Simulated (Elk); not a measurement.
## A metal with nuclear charge 78.49 (Pt–Au)

In a virtual crystal each site holds one averaged atom with a fractional nuclear charge, a model of a random alloy or of doping without local disorder.

Elk 11.2.3 (with local patches), all-electron APW+lo, LDA, scalar-relativistic bands, R·Kmax = 7.5, lmax = 8, energies extrapolated to zero smearing, Fermi–Dirac smearing of 0.054 eV, spheres of 2.40 bohr, meshes bcc 17×17×17, fcc 17×17×17, hcp 16×16×9; all structures at 14.77 Å³/atom, hcp at c/a = 1.62. For eight real non-magnetic metals such differences agreed with a second LAPW code within 2 meV/atom on the same meshes, but the meshes themselves leave up to 10 meV/atom. N(EF) comes from the interpolated density of states. The volume was set, not relaxed.

Problem. Which structure is lowest at this volume?

Solution. fcc, 45 meV/atom below bcc:

```tsv
structure	E − E(bcc, no spin) (meV/atom)	N(EF), interpolated DOS (states/eV/atom)
bcc	0.0	0.63
fcc	-45.2	0.78
hcp	5.8	1.11
```

Cost: 3 timed runs behind this took 49 s to 2 min of wall time each, on one thread of Arm Neoverse N1. Launch command: `OMP_NUM_THREADS=1 elk`. The hosts were shared, so the times are rough.
